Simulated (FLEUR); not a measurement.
# 2 ML V on W(001), 3 substrate layers: anisotropy and Dzyaloshinskii–Moriya interaction by force theorems

Aim: the anisotropy and Dzyaloshinskii–Moriya interaction of 2 ML V on W(001), 3 substrate layers from single passes in the potential of one collinear state.

Calculated with FLEUR MaX-R8.1; LDA (VWN); all-electron FLAPW film, Dirac cores, scalar-relativistic bands.

### 1. Set-up

The cell holds 5 atoms: 3 W and 2 V. Cell: a = 3.165 Å, b = 3.165 Å, c = 20.169 Å, α = 90.0°, β = 90.0°, γ = 90.0°. Pseudomorphic film on a typed substrate lattice, hard-sphere layer spacings, unrelaxed. Vacuum lies along c.

Coordinates:

```xyz
5
Lattice="3.1647 0.0000 0.0000 0.0000 3.1647 0.0000 0.0000 0.0000 20.1686" Properties=species:S:1:pos:R:3
W     0.0000    0.0000    7.0000
W     1.5823    1.5823    8.5824
W     0.0000    0.0000   10.1647
V     1.5823    1.5823   11.6939
V     0.0000    0.0000   13.1686
```

### 2. Self-consistent state

The force theorems are single passes in this state's potential, so it has to be converged first.

No symmetry is used, so that later steps may turn the spins freely; k and −k are joined. FLEUR takes the sheet as a true film: the images along c are dropped, heights are typed in bohr, and the vacuum on both sides is semi-infinite. inpgen writes inp.xml from crystal.txt; cutoffs, mixing, functional, smearing and local orbitals are then set in the file. The k list scf (kpts.xml, not shown) is a Γ-centred 10×10×1 mesh; where the ranks do not divide the number of points, some are split in two of half the weight.

Contents of inp.xml:

```
<?xml version="1.0" encoding="UTF-8" standalone="no"?>
<fleurInput fleurInputVersion="0.39">
   <comment>
      V2W3
   </comment>
   <calculationSetup>
      <cutoffs Kmax="3.6" Gmax="10.8" GmaxXC="10.8" numbands="0"/>
      <scfLoop itmax="120" minDistance="0.00002" maxIterBroyd="15" imix="Anderson" alpha="0.03" precondParam="0.0" spinf="2.0" sdNocoIR="T"/>
      <coreElectrons ctail="F" frcor="F" kcrel="0" coretail_lmax="0"/>
      <xcFunctional name="vwn" relativisticCorrections="F"/>
      <magnetism jspins="2" l_noco="F" l_ss="F">
         <qss>0.0 0.0 0.0</qss>
         <mtNocoParams l_mperp="F" l_mtNocoPot="F" l_relaxSQA="F" mag_mixing_scheme="0" mix_RelaxWeightOffD="1.0" l_constrained="F" mix_constr="1.0"/>
         <sourceFreeMag l_sourceFree="F" l_scaleMag="F" mag_scale="1.0"/>
      </magnetism>
      <soc l_soc="F" theta="0.0" phi="0.0" spav="F"/>
      <expertModes spex="0" secvar="F"/>
      <geometryOptimization l_f="F" forcealpha="1.0" forcemix="BFGS" epsdisp="0.00001" epsforce="0.00001"/>
      <ldaU l_linMix="F" mixParam="0.05" spinf="1.0"/>
   </calculationSetup>
   <cell>
      <bzIntegration valenceElectrons="68.0" mode="hist" fermiSmearingEnergy="0.00183747">
         <kPointListSelection listName="scf"/>
         <xi:include xmlns:xi="http://www.w3.org/2001/XInclude" href="kpts.xml"> </xi:include>
      </bzIntegration>
      <xi:include xmlns:xi="http://www.w3.org/2001/XInclude" href="sym.xml"> </xi:include>
      <filmLattice scale="1.0" dVac="17.38" dTilda="19.88">
         <bravaisMatrixFilm>
            <row-1>    5.9803973692603734     0.0000000000000000</row-1>
            <row-2>    0.0000000000000000     5.9803973692603734</row-2>
         </bravaisMatrixFilm>
         <vacuumEnergyParameters vacuum="1" spinUp="-.25" spinDown="-.25"/>
         <vacuumEnergyParameters vacuum="2" spinUp="-.25" spinDown="-.25"/>
      </filmLattice>
   </cell>
   <atomSpecies>
      <species name="Tungsten (1.001" element="W" atomicNumber="74">
         <mtSphere radius="2.46" gridPoints="813" logIncrement="0.016"/>
         <atomicCutoffs lmax="10" lnonsphr="8"/>
         <electronConfig flipSpins="F">
            <coreConfig>(1s1/2) (2s1/2) (2p1/2) (2p3/2) (3s1/2) (3p1/2) (3p3/2) (4s1/2) (3d3/2) (3d5/2) (4p1/2) (4p3/2) (4d3/2) (4d5/2) (4f5/2) (4f7/2)</coreConfig>
            <valenceConfig>(5s1/2) (5p1/2) (5p3/2) (6s1/2) (5d3/2) (5d5/2)</valenceConfig>
            <stateOccupation state="(5d3/2)" spinUp="0.8" spinDown="0.8"/>
            <stateOccupation state="(5d5/2)" spinUp="1.7005" spinDown="0.6995"/>
         </electronConfig>
         <energyParameters s="6" p="6" d="5" f="5"/>
         <lo type="SCLO" l="0" n="5" eDeriv="0"/>
         <lo type="SCLO" l="1" n="5" eDeriv="0"/>
      </species>
      <species name="Vanadium (1.500" element="V" atomicNumber="23">
         <mtSphere radius="2.41" gridPoints="797" logIncrement="0.015"/>
         <atomicCutoffs lmax="10" lnonsphr="8"/>
         <electronConfig flipSpins="F">
            <coreConfig>(1s1/2) (2s1/2) (2p1/2) (2p3/2)</coreConfig>
            <valenceConfig>(3s1/2) (3p1/2) (3p3/2) (4s1/2) (3d3/2) (3d5/2)</valenceConfig>
            <stateOccupation state="(3d3/2)" spinUp="0.6" spinDown="0.6"/>
            <stateOccupation state="(3d5/2)" spinUp="1.65" spinDown="0.15"/>
         </electronConfig>
         <energyParameters s="4" p="4" d="3" f="4"/>
         <lo type="SCLO" l="0" n="3" eDeriv="0"/>
         <lo type="SCLO" l="1" n="3" eDeriv="0"/>
      </species>
   </atomSpecies>
   <atomGroups>
      <atomGroup species="Tungsten (1.001">
         <filmPos label="                   1">.0000000000 .0000000000 -5.8284426511</filmPos>
         <force calculate="T" relaxXYZ="TTT"/>
         <nocoParams  alpha="0.0" beta="0.0"/>
      </atomGroup>
      <atomGroup species="Tungsten (1.001">
         <filmPos label="                   2">1.000/2.000 1.000/2.000 -2.8382429020</filmPos>
         <force calculate="T" relaxXYZ="TTT"/>
         <nocoParams  alpha="0.0" beta="0.0"/>
      </atomGroup>
      <atomGroup species="Tungsten (1.001">
         <filmPos label="                   3">.0000000000 .0000000000 .1519568471</filmPos>
         <force calculate="T" relaxXYZ="TTT"/>
         <nocoParams  alpha="0.0" beta="0.0"/>
      </atomGroup>
      <atomGroup species="Vanadium (1.500">
         <filmPos label="                   4">1.000/2.000 1.000/2.000 3.0416524062</filmPos>
         <force calculate="T" relaxXYZ="TTT"/>
         <nocoParams  alpha="0.0" beta="0.0"/>
      </atomGroup>
      <atomGroup species="Vanadium (1.500">
         <filmPos label="                   5">.0000000000 .0000000000 5.8284426511</filmPos>
         <force calculate="T" relaxXYZ="TTT"/>
         <nocoParams  alpha="0.0" beta="0.0"/>
      </atomGroup>
   </atomGroups>
   <output dos="F" band="F" slice="F">
      <bandDOS minEnergy="-.5*Htr" maxEnergy="0.5*Htr" sigma="0.015" storeEVData="T"/>
      <plotting iplot="0" polar="F">
         <plot TwoD="T" vec1="  1.0  0.0  0.0" vec2="  0.0  1.0  0.0" vec3="  0.0  0.0  1.0" zero="  0.0  0.0 -0.5" file="plot"/>
      </plotting>
      <moessbauerParams electricFieldGradient="F" isomerShift="F" coreHyperfine="F" valenceHyperfine="F"/>
   </output>
</fleurInput>
```

Contents of crystal.txt:

```
V2W3
&input film=T cartesian=F /
3.16469000000  0.00000000000  0.00000000000
0.00000000000  3.16469000000  0.00000000000
0.00000000000  0.00000000000  1.00000000000
1.8897261246
1.0 1.0 1.0

5
74 0.00000000000  0.00000000000  -5.82844265111 : 1.001
74 0.50000000000  0.50000000000  -2.83824290198 : 1.001
74 0.00000000000  0.00000000000  0.15195684715 : 1.001
23 0.50000000000  0.50000000000  3.04165240618 : 1.500
23 0.00000000000  0.00000000000  5.82844265111 : 1.500

&kpt div1=10 div2=10 div3=1 gamma=T /
```

Run with:

```bash
OMP_NUM_THREADS=1 inpgen -f crystal.txt -nosym -noco > inpgen.log  # inp.xml is then edited as shown
OMP_NUM_THREADS=1 mpirun -n 4 fleur_MPI > fleur.log
```

The program printed:

```text
Welcome to FLEUR        (www.flapw.de)
      MaX-Release 8.1          (www.max-centre.eu)

 ========== k-point set info ==========
 Selected k-point list: scf
 k-point list type: mesh
 0 x 0 x 0
 Number of k points: 52

 ------------Calculation Setup---------------------------
 Number of MPI-tasks      :            4
 Number of PE/node        :            4
 Number of OMP-threads    :            1
 k-points in parallel     :            4
 pe's per k-point         :            1
 No of k-point loops      :           13
 Eigenvalue solver        :       lapack
 Number of basis functions:          604
 Approximate size of matrices (H+S) per k-point:         0.011 GB
 --------------------------------------------------------
 Iteration:     1   Distance:      25.40443428 me/bohr^3
 Iteration:     2   Distance:      13.67386739 me/bohr^3
 Iteration:     3   Distance:      15.78152907 me/bohr^3
 Iteration:     4   Distance:      14.93726950 me/bohr^3
 Iteration:     5   Distance:      10.35536391 me/bohr^3
 Iteration:     6   Distance:      10.21654850 me/bohr^3
 Iteration:     7   Distance:       8.80936309 me/bohr^3
 Iteration:     8   Distance:      11.47600908 me/bohr^3
 Iteration:     9   Distance:       6.00215500 me/bohr^3
 Iteration:    10   Distance:       3.99989787 me/bohr^3
[... 61 iterations left out ...]
 Iteration:    72   Distance:       0.00007230 me/bohr^3
 Iteration:    73   Distance:       0.00007737 me/bohr^3
 Iteration:    74   Distance:       0.00007444 me/bohr^3
 Iteration:    75   Distance:       0.00005543 me/bohr^3
 Iteration:    76   Distance:       0.00010923 me/bohr^3
 Iteration:    77   Distance:       0.00010984 me/bohr^3
 Iteration:    78   Distance:       0.00002840 me/bohr^3
 Iteration:    79   Distance:       0.00004428 me/bohr^3
 Iteration:    80   Distance:       0.00003839 me/bohr^3
 Iteration:    81   Distance:       0.00001615 me/bohr^3

 ********************************************************************
 Run finished successfully
 Stop message:
   all done
 ********************************************************************

--- out.xml (last complete iteration) ---
<iteration numberForCurrentRun="   81" overallNumber="   81">
         [... left out ...]
         <bandgap value="0.0045088679" units="eV"/>
         <sumValenceSingleParticleEnergies value="-78.9478217091" units="Htr"/>
         <FermiEnergy value="-0.1374072327" units="Htr"/>
         <valenceDensity>
            <mtCharges spin="1">
               <mtCharge atomType="1" total="5.7969550" s="1.1877413" p="3.0461734" d="1.5473205" f="0.0129151"/>
               <mtCharge atomType="2" total="5.9778458" s="1.1998251" p="3.1250532" d="1.6239274" f="0.0237714"/>
               <mtCharge atomType="3" total="5.9326078" s="1.1970024" p="3.1154542" d="1.5960947" f="0.0199918"/>
               <mtCharge atomType="4" total="5.7075786" s="1.1624961" p="3.1431833" d="1.3862516" f="0.0125135"/>
               <mtCharge atomType="5" total="6.2460941" s="1.1567130" p="3.0716121" d="2.0118740" f="0.0047437"/>
            </mtCharges>
            <mtCharges spin="2">
               <mtCharge atomType="1" total="5.9324482" s="1.1911140" p="3.0501888" d="1.6750786" f="0.0132181"/>
               <mtCharge atomType="2" total="5.9713792" s="1.2000273" p="3.1252848" d="1.6155543" f="0.0250297"/>
               <mtCharge atomType="3" total="5.9585249" s="1.1981803" p="3.1188444" d="1.6165085" f="0.0207622"/>
               <mtCharge atomType="4" total="6.0016203" s="1.1648159" p="3.1482425" d="1.6750948" f="0.0108957"/>
               <mtCharge atomType="5" total="5.2003929" s="1.1476731" p="3.0694323" d="0.9771918" f="0.0049253"/>
            </mtCharges>
            <spinDependentCharge spin="1" total="34.3388013" interstitial="4.5099636" mtSpheres="29.6610812" vacuum1="0.0806357" vacuum2="0.0871208"/>
            <spinDependentCharge spin="2" total="33.6611989" interstitial="4.4608052" mtSpheres="29.0643654" vacuum1="0.0416947" vacuum2="0.0943336"/>
            <totalCharge value="68.0000001866"/>
         </valenceDensity>
         [... left out ...]
         <allElectronCharges>
            <spinDependentCharge spin="1" total="134.3388013" interstitial="4.5219141" mtSpheres="129.6491308" vacuum1="0.0806357" vacuum2="0.0871208"/>
            <spinDependentCharge spin="2" total="133.6611989" interstitial="4.4727890" mtSpheres="129.0523816" vacuum1="0.0416947" vacuum2="0.0943336"/>
            <totalCharge value="268.0000002214"/>
         </allElectronCharges>
         <magneticMomentsInMTSpheres units="muBohr">
            <globalMagMoment atomType="1" vec="0.00000   0.00000  -0.13547"/>
            <localMagMoment atomType="1" vec="0.00000   0.00000  -0.13547"/>
            <globalMagMoment atomType="2" vec="0.00000   0.00000   0.00647"/>
            <localMagMoment atomType="2" vec="0.00000   0.00000   0.00647"/>
            <globalMagMoment atomType="3" vec="0.00000   0.00000  -0.02591"/>
            <localMagMoment atomType="3" vec="0.00000   0.00000  -0.02591"/>
            <globalMagMoment atomType="4" vec="0.00000   0.00000  -0.29404"/>
            <localMagMoment atomType="4" vec="0.00000   0.00000  -0.29404"/>
            <globalMagMoment atomType="5" vec="0.00000   0.00000   1.04570"/>
            <localMagMoment atomType="5" vec="0.00000   0.00000   1.04570"/>
         </magneticMomentsInMTSpheres>
         <moessbauerParams unitsHFF="kG" unitsIS="e/bohr^3" unitsEFG="Htr/bohr^2">
         </moessbauerParams>
         <totalEnergy value="   -50364.9446060089" units="Htr">
            <sumOfEigenvalues value="   -30915.0453966523">
               <coreElectrons value="-30836.0975749432"/>
               <valenceElectrons value="-78.9478217091"/>
            </sumOfEigenvalues>
            <densityCoulombPotentialIntegral value="-86057.5036963708"/>
            <densityEffectivePotentialIntegral value="-87430.2993691265"/>
            <chargeDenXCDenIntegral value="-1034.5094834651"/>
            <FockExchangeEnergyValence value="0.0000000000"/>
            <FockExchangeEnergyCore value="0.0000000000"/>
            <atomTypeDependentContributions atomType="1">
               <electronNucleiInteractionDifferentMTs value="20159.5388793103"/>
               <MadelungTerm value="-25.9085108027"/>
            </atomTypeDependentContributions>
            <atomTypeDependentContributions atomType="2">
               <electronNucleiInteractionDifferentMTs value="20163.4354700244"/>
               <MadelungTerm value="-22.4717969007"/>
            </atomTypeDependentContributions>
            <atomTypeDependentContributions atomType="3">
               <electronNucleiInteractionDifferentMTs value="20162.3751321183"/>
               <MadelungTerm value="-23.5228719805"/>
            </atomTypeDependentContributions>
            <atomTypeDependentContributions atomType="4">
               <electronNucleiInteractionDifferentMTs value="1125.6155186001"/>
               <MadelungTerm value="-4.3209809921"/>
            </atomTypeDependentContributions>
            <atomTypeDependentContributions atomType="5">
               <electronNucleiInteractionDifferentMTs value="1124.2770831123"/>
               <MadelungTerm value="-5.4710029912"/>
            </atomTypeDependentContributions>
            <tkbTimesEntropy value="0.0023062512"/>
            <freeEnergy value="-50364.9469122601"/>
            <extrapolationTo0K value="-50364.9457591345"/>
         </totalEnergy>
         <densityConvergence units="me/bohr^3">
            <chargeDensity spin="1" distance="0.0000089874"/>
            <chargeDensity spin="2" distance="0.0000094191"/>
            <overallChargeDensity distance="0.0000088352"/>
            <spinDensity distance="0.0000161532"/>
         </densityConvergence>
      </iteration>
```

Wall time 14 min (4 MPI ranks of Intel Xeon Platinum 8488C (Sapphire Rapids), shared host); peak memory 1.6 GiB; 58 min of CPU time.

Spin moment in the muffin-tin sphere by atom:

| atom | spin moment in the muffin-tin sphere (μB) |
| --- | --- |
| W1 | -0.14 |
| W2 | 0.01 |
| W3 | -0.03 |
| V4 | -0.29 |
| V5 | 1.05 |

Numbers from this step:

| Property | Result |
| --- | --- |
| free energy | -1370500.0237 eV |
| program's band gap on this mesh (in a metal only a level spacing) | 0.004509 eV |
| magnetization | 0.6776 μB |
| final state | ferrimagnetic |

The typed pattern was not kept: a seeded moment turned or collapsed.

After 81 cycles the largest moment stands at 1.05 μB.

### 3. Energy against the direction of the moments

Anisotropy is a small difference, so it is taken from sums over occupied states at a frozen potential, where most errors cancel.

One pass with spin–orbit coupling for each direction, from the saved density. The k list mae (kpts.xml, not shown) is a Γ-centred 20×20×1 mesh.

inp.xml: that of step 2 with these lines changed.

```diff
@@ -6,4 +6,4 @@
    <calculationSetup>
-      <cutoffs Kmax="3.6" Gmax="10.8" GmaxXC="10.8" numbands="0"/>
-      <scfLoop itmax="120" minDistance="0.00002" maxIterBroyd="15" imix="Anderson" alpha="0.03" precondParam="0.0" spinf="2.0" sdNocoIR="T"/>
+      <cutoffs Kmax="3.6" Gmax="10.8" GmaxXC="10.8" numbands="188"/>
+      <scfLoop itmax="1" minDistance="0.00002" maxIterBroyd="15" imix="Anderson" alpha="0.03" precondParam="0.0" spinf="2.0" sdNocoIR="T"/>
       <coreElectrons ctail="F" frcor="F" kcrel="0" coretail_lmax="0"/>
@@ -15,3 +15,3 @@
       </magnetism>
-      <soc l_soc="F" theta="0.0" phi="0.0" spav="F"/>
+      <soc l_soc="T" theta="0.0" phi="0.0" spav="F"/>
       <expertModes spex="0" secvar="F"/>
@@ -22,3 +22,3 @@
       <bzIntegration valenceElectrons="68.0" mode="hist" fermiSmearingEnergy="0.00183747">
-         <kPointListSelection listName="scf"/>
+         <kPointListSelection listName="mae"/>
          <xi:include xmlns:xi="http://www.w3.org/2001/XInclude" href="kpts.xml"> </xi:include>
@@ -97,2 +97,5 @@
    </output>
+   <forceTheorem>
+      <MAE theta="0.0 1.5707963 1.5707963" phi="0.0 0.0 1.5707963"/>
+   </forceTheorem>
 </fleurInput>
```

Run with:

```bash
OMP_NUM_THREADS=1 mpirun -n 4 fleur_MPI -warn_only > fleur.log
```

The program printed:

```text
[banner, memory and clock lines left out]
Welcome to FLEUR        (www.flapw.de)
      MaX-Release 8.1          (www.max-centre.eu)

 ========== k-point set info ==========
 Selected k-point list: mae
 k-point list type: mesh
 0 x 0 x 0
 Number of k points: 400

 [... set-up left out ...]
 ********************************************************************
 Run finished successfully
 Stop message:
   Forcetheorem MAE
 ********************************************************************

--- out.xml (force theorem) ---
<Forcetheorem_MAE Angles="3" units="Htr">
            <Angle theta="0.0000000" phi="0.0000000" ev-sum="-79.043517604"/>
            <Angle theta="1.5707963" phi="0.0000000" ev-sum="-79.043507219"/>
            <Angle theta="1.5707963" phi="1.5707963" ev-sum="-79.043507219"/>
         </Forcetheorem_MAE>
```

The job ended after 6.6 min (4 MPI ranks; peak memory 3.5 GiB).

Anisotropy energies, by row:

| axis | x | y | z | band energy less the first axis' (meV a cell) |
| --- | --- | --- | --- | --- |
| z | 0 | 0 | 1 | 0 |
| x | 1 | 0 | 0 | 0.2826 |
| y | 0 | 1 | 0 | 0.2826 |

Shape anisotropy is not in these numbers.

(Part 1 of 2 ends here.)

[Logs and program files are shortened in this print: banners, set-up blocks, solver, clock and traceback lines can be left out without a mark of their own.]

[Logs are printed without paths, hosts, clocks, repeated set-up lines and the standing remarks that a program may print on its own settings, such as how far it seeks lower states.]

[Hosts, paths, dates, database ids (printed as entryN), source tags and the programs' standing remarks are cut or masked in the printed files.]

[Where a cell is said to come from a database of computed structures, the database is the Materials Project.]
